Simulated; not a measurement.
Theory: DFT PBE, scalar-relativistic, plane waves, PAW. Plane waves to 420 eV, an 8×6×6 mesh through Γ for the 8-atom cell and 0.02 eV Gaussian smearing; no spin polarisation.

The zero of energy is the elements' standard structures at the same level; no fitted shifts are applied.

Question: Suggest a trial structure for an orthorhombic narrow-gap semiconductor made of Cd, Se and Te, with a gap near 0.3 eV, a formation energy near −0.49 eV/atom and about 35 Å³ per atom, in a cell of 8 atoms.

Answer: Cd4Te3Se, space group Amm2 (No. 38). Cd on a site of symmetry m is surrounded by 1 Se at 2.72 Å and 3 Te at 2.85–2.86 Å; Cd on a site of symmetry mm2 is surrounded by 2 Se at 2.75 Å and 2 Te at 2.88 Å; Te on a site of symmetry mm2 has 4 Cd at 2.83–2.86 Å; Se is surrounded by 4 Cd at 2.72–2.75 Å; 2 more sites not described.

```
CELL_PARAMETERS angstrom
4.60967 0.00000 0.00000
0.00000 4.60886 6.50603
0.00000 -4.60886 6.50603
ATOMIC_POSITIONS crystal
Cd 0.00000 0.48524 0.00618
Cd 0.00000 0.00618 0.48524
Cd 0.50000 0.00863 0.00863
Cd 0.50000 0.49970 0.49970
Te 0.00000 0.62631 0.62631
Te 0.50000 0.62628 0.12354
Te 0.50000 0.12354 0.62628
Se 0.00000 0.12410 0.12410
```

* Volume per atom: 34.56 Å³
* Density: 5.47 g/cm³
* Energy over the elements: −0.495 eV/atom
* Gap on the 8×6×6 mesh of the 8-atom cell: 0.33 eV

The cell was found from a structure generator's guess, not taken from experiment. Other answers may fit too; this one was computed.

Spin–orbit coupling, which can matter for Te, is left out. Kohn–Sham gaps at this level usually fall short of measured ones. The missing spin–orbit coupling can work the other way here. The reference forms of Se and Te are held partly by dispersion forces, which this level lacks. Small gaps are read on the mesh alone, and bands can cross between its points. Symmetry constrained the relaxation, so the result can be a saddle point.

Wall time of the runs with 8 atoms in the input, where recorded: PBE single point, 50 s; PBE cell relaxation (2 runs), 5.6 to 16 min each. They ran on one thread of Intel Xeon at 2.5 GHz (Skylake/Cascade Lake). Launch command: `dft run input.yaml --threads 1 --pin off --max-ram 2560MiB --backend cpu --events-out ev --progress --plain --runs-dir out`. The times give a sense of scale, and aren't a controlled comparison. The hosts were shared, and the program was a development build.
